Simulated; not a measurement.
## YPt2, a cell with some sites substituted

```
CELL_PARAMETERS angstrom
-0.01445 3.71129 3.71821
3.66485 -0.03400 3.73776
3.71093 3.77693 -0.08008
ATOMIC_POSITIONS crystal
Y 0.99225 0.02960 0.00045
Y 0.19851 0.29150 0.24585
Pt 0.62679 0.58757 0.64521
Pt 0.13921 0.62450 0.63250
Pt 0.67865 0.58723 0.13119
Pt 0.63019 0.15819 0.58461
```

Level: BLYP, no spin polarisation; 420 eV; 4×4×4 (shifted by 0.5, 0.5, 0.5 steps) mesh; fermi-dirac occupations (width 0.1 eV); the program, fixed geometry.

Task: Is it stable against the elements?

Result: -0.61 eV an atom against the elements' usual phases (free molecules for gases, crystals otherwise, with no correction for O₂ or N₂), so it is bound against them; other compounds may still compete. Relaxing would lower it.

Task: What does the stress say?

Result: The pressure is 38.1 GPa (compression positive), so with the atoms held at these fractions the cell would first expand; the forces are large, so a full relaxation may end otherwise. The principal stresses 33.6, 38.4, 42.3 GPa differ, so its shape would change too.

Task: Describe some of the short contacts.

Result: Pt–Pt at 2.39 Å: least valence density 0.78 e/Å³ and ELF 0.33 there. Y–Pt at 2.60 Å: least valence density 0.46 e/Å³ and ELF 0.23 there. Y–Y at 3.05 Å: least valence density 0.12 e/Å³ and ELF 0.05 there. Both are smooth PAW fields, read partly inside the augmentation spheres.

Task: What happens at the Fermi level?

Result: It is a metal, with about 2.2 states/eV a cell as the mean within 0.25 eV of the Fermi level, mostly Pt d (38 %), Y d (36 %) and Y s (13 %).

Task: Where is the largest force?

Result: The largest is on Pt6: 8.76 eV/Å, components (-3.68, 3.97, -6.89). It makes 151° with the line to a nearest neighbour, Pt5 at 2.39 Å, pointing away from it.

Origin: a cell with some sites substituted, so it need not be a known compound. Caveats: the k mesh is coarse if the cell is a metal; atoms or cell far from equilibrium; forces of this functional can be a tenth off on these datasets.

Timing: the run behind this (6 atoms in its input) needed 10 s of wall time on 2 threads (processor not recorded). The program was a development build.
